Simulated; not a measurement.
A run of the program is set up as follows.

File input.yaml:

```yaml
crystal:
  lattice:
    - [0.0, 2.41751191, 2.41751191]
    - [2.41751191, 0.0, 2.41751191]
    - [2.41751191, 2.41751191, 0.0]
  atoms:
    - { symbol: Si, position: [0.0, 0.0, 0.0] }
    - { symbol: C, position: [0.5, 0.5, 0.5] }
hamiltonian:
  xc: pbe
  pseudopotentials: { kind: paw }
kpoints:
  mp_grid: { grid: [7, 7, 7] }
scf:
  occupations: { method: fermi_dirac, width: 0.05 }
output:
  forces: true
  stress: true
elastic:
  mode: clamped_ion
  stencil: two_point
```

Potentials or basis: built-in PAW.

The run is started by

```bash
$ dft run input.yaml --threads 2 --pin off --max-ram 5632MiB --backend cpu --events-out ev --progress --plain --runs-dir out
```

(1) Predict the clamped-ion elastic constants C11, C12, C44.

(2) Estimate the Voigt bulk modulus.

(3) Predict the pressure.

Answers

(1) -89, 15, 18 GPa.

(2) -19 GPa.

(3) -38.2 GPa.

Caveat: the cell is more than 3 GPa from zero pressure, which shifts response properties; the pressure on the cell as given is tens of GPa; the elastic tensor has a negative eigenvalue, so either the cell is unstable as it stands or the mesh is too thin.

Run time: the PBE elastic-constant run behind this (2 atoms in its input) took 2.5 s (wall time) on 2 threads of Arm Neoverse V1, with a peak memory of 0.29 GiB. The host was shared, and the program was a development build.
